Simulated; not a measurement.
**Run, Cs₂KBiCl₆**

The input, for the program (plane waves, PAW):

```yaml
crystal:
  lattice:
    - [0.0, 5.447927, 5.447927]
    - [5.447927, 0.0, 5.447927]
    - [5.447927, 5.447927, 0.0]
  atoms:
    - { symbol: K, position: [0.0, 0.0, 0.0] }
    - { symbol: Bi, position: [0.5, 0.5, 0.5] }
    - { symbol: Cs, position: [0.25, 0.25, 0.25] }
    - { symbol: Cs, position: [0.75, 0.75, 0.75] }
    - { symbol: Cl, position: [0.7477, 0.2523, 0.2523] }
    - { symbol: Cl, position: [0.2523, 0.7477, 0.2523] }
    - { symbol: Cl, position: [0.2523, 0.7477, 0.7477] }
    - { symbol: Cl, position: [0.7477, 0.2523, 0.7477] }
    - { symbol: Cl, position: [0.2523, 0.2523, 0.7477] }
    - { symbol: Cl, position: [0.7477, 0.7477, 0.2523] }
  symmetry: { tolerance: 0.0003 }
kpoints:
  mp_grid: { grid: [4, 4, 4], shift: [0, 0, 0] }
  band_path:
    path:
      - [0.0, 0.0, 0.0]
      - [0.5, 0.0, 0.5]
      - [0.625, 0.25, 0.625]
      - [0.375, 0.375, 0.75]
      - [0.0, 0.0, 0.0]
      - [0.5, 0.5, 0.5]
      - [0.5, 0.25, 0.75]
      - [0.5, 0.0, 0.5]
    npoints: 8
magnetization:
  spin_polarized: false
scf:
  occupations: { method: fermi_dirac }
  lower_state_search: "off"
  max_iter: 200
hamiltonian:
  pseudopotentials: { kind: paw }
  xc: pbe
basis:
  ecutwfc: 420
  fft_grid_basis: typed
output:
  forces: true
  stress: true
  eigenvalues: true
  bader: true
  populations: true
  elf: true
  write_potential: true
  volumetric_format: npy
  dos:
    e_range: [-12, 8]
    de: 0.05
    projected: { site_lists: { Bi: [Bi], Cl: [Cl], Cs: [Cs], K: [K] } }
checkpoint:
  read: saved_state
```

The saved state is an earlier solution for the same cell, perhaps on another mesh. 

Excerpt of what it printed:

```
SCF iter   1: F=—  Δρ=1.99e-4  dr2=1.65e-4
SCF iter   2: F=—  Δρ=1.02e-4  dr2=4.06e-5
SCF iter   3: F=—  Δρ=3.03e-5  dr2=5.12e-6
SCF iter   4: F=—  Δρ=5.76e-6  dr2=1.26e-7
SCF iter   5: F=-31768.7070 eV  Δρ=1.58e-6  dr2=8.48e-9
Free energy (F): -31768.7070 eV
Harris-Foulkes:  -31768.7070 eV  (|F-HF|=2.80e-8)
Internal energy: -31768.7070 eV  (E = F + TS)
E sigma→0 (E₀):  -31768.7070 eV
Fermi energy:    4.8977 eV
--- Forces (eV/Å), atoms counted from 1 ---
  atom   1  K      0.0000     0.0000     0.0000
  atom   2  Bi     0.0000     0.0000     0.0000
  atom   3  Cs     0.0000     0.0000     0.0000
  atom   4  Cs     0.0000     0.0000     0.0000
  atom   5  Cl     0.5791     0.0000     0.0000
  atom   6  Cl     0.0000     0.5791     0.0000
  atom   7  Cl    -0.5791     0.0000     0.0000
  atom   8  Cl     0.0000    -0.5791     0.0000
  atom   9  Cl     0.0000     0.0000     0.5791
  atom  10  Cl     0.0000     0.0000    -0.5791
--- Stress (GPa, compression-positive) ---
        3.0839       0.0000       0.0000
        0.0000       3.0839       0.0000
        0.0000       0.0000       3.0839
  P = ⅓ Tr σ = 3.0839 GPa (30.839 kbar)
--- Löwdin populations: 10 sites ---
  site symbol       q [e]
     0      K      8.2578
     1     Bi     13.8323
     2     Cs      8.1994
     3     Cs      8.1994
     4     Cl      7.5331
     5     Cl      7.5331
     6     Cl      7.5331
     7     Cl      7.5331
     8     Cl      7.5331
     9     Cl      7.5331
  spilling = 0.0037 (of n_electrons = 84.0000)
--- Bader charges: 10 sites ---
  site symbol  charge [e]  shift [e]
     0      K      0.7912     0.0001
     1     Bi      1.6701     0.0004
     2     Cs      0.8814     0.0000
     3     Cs      0.8814     0.0000
     4     Cl     -0.7040     0.0001
     5     Cl     -0.7040     0.0001
     6     Cl     -0.7040     0.0001
     7     Cl     -0.7040     0.0001
     8     Cl     -0.7040     0.0001
     9     Cl     -0.7040     0.0001
```

Origin: a known structure type with other elements, at an estimated volume, so it need not be a known compound.

Time and hardware: the run behind this (10 atoms in its input) took 58 s of wall time on one thread (processor not recorded). The program was a development build.
